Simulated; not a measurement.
LaBi, relaxed from a wurtzite start to space group P6_3/mmc (read at 0.02 Å)

Level of theory: DFT, PBE, scalar-relativistic, no spin polarisation; plane waves to 420 eV with PAW datasets, 8×8×4 k-mesh, Gaussian smearing of 0.05 eV; PAW files: the program's generated set soft_2.

```
CELL_PARAMETERS angstrom
5.65612 0.00000 0.00000
-2.82806 4.89834 0.00000
0.00000 0.00000 6.59019
ATOMIC_POSITIONS crystal
La 0.66667 0.33333 0.06260
La 0.33333 0.66667 0.56260
Bi 0.66667 0.33333 0.56260
Bi 0.33333 0.66667 0.06260
```

This is a trial structure: such lanthanide and actinide compounds mostly take the rock-salt structure.

The geometry was relaxed with PBE and stays fixed; the gap of the first row includes a band path, the others are on their meshes. A negative pressure means that the level wants a smaller cell.

```
                       level  k-mesh  gap (eV)  P (GPa)  f electrons (Löwdin)  rough cost (core-min)
                         PBE   8×8×4     metal      0.0                  0.17                      –
                      PBEsol   8×8×4     metal     -1.6                  0.17                   0.21
PBE with spin–orbit coupling   8×8×4     metal     -0.1                  0.17                    2.1
                         LDA   8×8×4     metal     -2.6                  0.18                   0.19
```

Q: Give the gap and the pressure for r²SCAN (8×8×4, 500 eV).

A: Gap 0.19 eV, pressure -0.2 GPa; cost roughly 30 core-seconds.

**Reading the ladder.**

To first order a pressure P at this geometry moves the equilibrium volume by ΔV/V ≈ P/B0, with B0 = 35 GPa from PBE's equation of state: PBE with spin–orbit coupling −0.12/35.1 = −0.3 %, about 45.5 Å³/atom; r²SCAN −0.18/35.1 = −0.5 %, about 45.4 Å³/atom; PBEsol −1.61/35.1 = −4.6 %, about 43.6 Å³/atom; LDA −2.59/35.1 = −7.4 %, about 42.3 Å³/atom (from 45.65). These are estimates, not relaxations, and those over 6 % overshoot where the cell shrinks, since it stiffens.

The pressures rise from LDA over PBEsol to PBE. The gradient terms favour an uneven density and so weaken the binding; PBEsol's are smaller than PBE's, and LDA has none.

A gap on the mesh alone may close between its points.

Pressures are a third of the stress tensor's trace; costs are rough, on shared cores (Arm Neoverse V2).
